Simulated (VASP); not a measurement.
# NiO: hyperfine tensors, by ENCUT and Hubbard U

NiO, Fm-3m (no. 225), 2 atoms in the cell.

| ENCUT (eV) | Hubbard U | Potentials | Contact coupling of O (MHz) | Contact coupling of Ni (MHz) |
|---|---|---|---|---|
| 600 | – | Ni_pv, O | -139.7 | 26.4 |
| 600 | Ni shell d, U 2 | Ni_pv, O | -116.7 | 33.5 |
| 600 | Ni shell d, U 4 | Ni_pv, O | -106.0 | 35.4 |
| 600 | Ni shell d, U 6 | Ni_pv, O | -95.1 | 36.9 |
| 950 | – | Ni, O | ? | ? |
| 950 | – | Ni_GW, O_GW | -140.8 | 22.2 |
| 950 | – | Ni_sv_GW, O_GW | -138.8 | 63.0 |
| 950 | – | Ni, O_h | -140.4 | 23.3 |
| 950 | – | Ni_pv, O | -139.7 | 26.4 |

What would be expected in the open row?

Answer: Contact coupling of O (MHz): -139.2, Contact coupling of Ni (MHz): 23.2.

Limits: rows 1, 5, 6, 7, 8, 9: the run is of a ferromagnetic state, which has no gap here; the crystal's own order may differ; rows 1, 2, 3, 4, 5, 6, 8, 9: these potentials hold the 3s shell of Ni in the core; contact fields depend strongly on where it sits; rows 2, 3, 4: the run is of a ferromagnetic state; the crystal's own order may differ; row 7: these potentials hold the 3s shell of Ni in the valence; contact fields depend strongly on where it sits.

## Input of the first row

INCAR:
```
SYSTEM = NiO
GGA = PE
PREC = Accurate
ENCUT = 600
EDIFF = 1E-7
LREAL = .False.
LASPH = .True.
ALGO = Normal
NELM = 120
LWAVE = .False.
LCHARG = .False.
ISMEAR = 0
SIGMA = 0.02
ISPIN = 2
MAGMOM = 1 0
LORBIT = 11
LMAXMIX = 4
KPAR = 2
LHYPERFINE = .True.
NGYROMAG = -3.8114 -5.7742
```

KPOINTS:
```
k-points
0
Gamma
  10 10 10
```

POSCAR:
```
NiO
1.0
    0.0000000000      2.0859016414      2.0859016414
    2.0859016414      0.0000000000      2.0859016414
    2.0859016414      2.0859016414      0.0000000000
Ni O
1 1
Direct
    0.0000000000      0.0000000000      0.0000000000
    0.5000000000      0.5000000000      0.5000000000
```

Commands:
```
cat potpaw_PBE.64/Ni_pv/POTCAR potpaw_PBE.64/O/POTCAR > POTCAR
mpirun -np 2 vasp_std > vasp.out
```

Changes of the last row against the first:
```
- ENCUT = 600
+ ENCUT = 950
```

VASP 6.6.1 took 24 s on 2 cores (Intel Xeon 6975P-C (Granite Rapids)), a shared host.
